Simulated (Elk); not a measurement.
# A metal with nuclear charge 73.35 (Ta–W)

In a virtual crystal each site holds one averaged atom with a fractional nuclear charge, a model of a random alloy or of doping without local disorder.

Elk 11.2.3 (with local patches), all-electron APW+lo, LDA, scalar-relativistic bands, R·Kmax = 7.5, lmax = 8, energies extrapolated to zero smearing, Fermi–Dirac smearing of 0.054 eV, spheres of 2.55 bohr, meshes bcc 16×16×16, fcc 16×16×16, hcp 15×15×8; all structures at 17.56 Å³/atom, hcp at c/a = 1.62. For eight real non-magnetic metals such differences agreed with a second LAPW code within 2 meV/atom on the same meshes, but the meshes themselves leave up to 10 meV/atom. N(EF) comes from the interpolated density of states. The volume was set, not relaxed.

```tsv
structure	E − E(bcc, no spin) (meV/atom)	N(EF), interpolated DOS (states/eV/atom)
bcc	0.0	1.03
fcc	?	?
hcp	507.8	1.37
```

Q: Fill in "N(EF), interpolated DOS (states/eV/atom)" for the row "fcc".

A: 1.16.

Q: Give the missing entry: row "fcc", column "E − E(bcc, no spin) (meV/atom)".

A: 418.0.

Run times: 3 timed runs behind this took 40 to 99 s of wall time each, on one thread of Arm Neoverse N1. Launch command: `OMP_NUM_THREADS=1 elk`. The hosts were shared, so the times are rough.
